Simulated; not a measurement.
Theory: DFT PBE, scalar-relativistic, plane waves, PAW. The screen uses 420 eV, coarse Γ-centred meshes (up to 0.6 Å⁻¹ on the start cell), Gaussian smearing of 0.15 eV, tolerances of 0.08 eV/Å and 0.8 GPa and 16 steps at most, with the symmetry of each start kept. Magnetic atoms start with parallel moments. Energies are free energies per atom, good to about 0.1 eV/atom between metallic cells, end volumes are rough, and groups of ends are read at 0.1 Å.

The elements of CuGe₃Sb₂I can be put on the sites of a database cell of Ba3ZnN2O (P4/mmm (No. 123)) in more than one way. Two unrelaxed cells with guessed sizes:

First order: Ge on the Ba sites, Cu on the Zn sites, Sb on the N sites and I on the O sites.

Space group P4/mmm (No. 123). a = 4.328 Å, b = 4.328 Å, c = 9.692 Å, α = 90.00°, β = 90.00°, γ = 90.00°
| atom | site | symmetry | x | y | z |
| --- | --- | --- | --- | --- | --- |
| Cu | 1c | 4/mmm | 0.5000 | 0.5000 | 0.0000 |
| Ge | 2g | 4mm | 0.0000 | 0.0000 | 0.2179 |
| Ge | 1d | 4/mmm | 0.5000 | 0.5000 | 0.5000 |
| Sb | 2h | 4mm | 0.5000 | 0.5000 | 0.8005 |
| I | 1b | 4/mmm | 0.0000 | 0.0000 | 0.5000 |

Second order: Ge on the Ba sites, I on the Zn sites, Sb on the N sites and Cu on the O sites.

Space group P4/mmm (No. 123). a = 4.328 Å, b = 4.328 Å, c = 9.692 Å, α = 90.00°, β = 90.00°, γ = 90.00°
```
atom  site  symmetry       x       y       z
  Cu    1b     4/mmm  0.0000  0.0000  0.5000
  Ge    2g       4mm  0.0000  0.0000  0.2179
  Ge    1d     4/mmm  0.5000  0.5000  0.5000
  Sb    2h       4mm  0.5000  0.5000  0.8005
   I    1c     4/mmm  0.5000  0.5000  0.0000
```

Q: Which order of the elements ends lower, and by how much?

A: The second ends lower, by about 0.21 eV/atom. Both keep their space group. The first ends at 28.2 Å³/atom with a = 4.278 Å, c = 10.771 Å. Cu has 2 Sb at 2.49 Å; Ge on a site of symmetry 4mm has 1 I at 3.00 Å and 4 Sb at 3.03 Å; Sb has 1 Cu at 2.49 Å and 5 Ge at 2.89–3.03 Å; I is surrounded by 6 Ge at 3.00–3.03 Å; 1 more site not described. The second ends at 26.5 Å³/atom with a = 3.879 Å, c = 12.347 Å. Cu has 2 Ge at 2.38 Å and 4 Ge at 2.74 Å; around Ge on a site of symmetry 4mm lie 1 Cu at 2.38 Å and 4 Sb at 2.85 Å; Sb has 4 Ge at 2.85 Å, 1 I at 3.01 Å and 1 Ge at 3.16 Å; I has 2 Sb at 3.01 Å; 1 more site not described.

These runs have no spin–orbit coupling, which can matter for I and Sb. No Hubbard U is applied to the 3d shell of Cu. The starting moments died out in these cells; another start or a finer mesh might hold them. Both are trial structures, held by their symmetry.

Run times: of two of the runs behind this (PBE cell relaxation; inputs of 7 atoms), the shorter needed 96 s of wall time and the longer 3.2 min, on one thread of Intel Xeon Platinum 8259CL (Skylake/Cascade Lake). Launch command: `dft run input.yaml --threads 1 --pin off --max-ram 2560MiB --backend cpu --events-out ev --progress --plain --runs-dir out`. The hosts were shared, and the program was a development build.
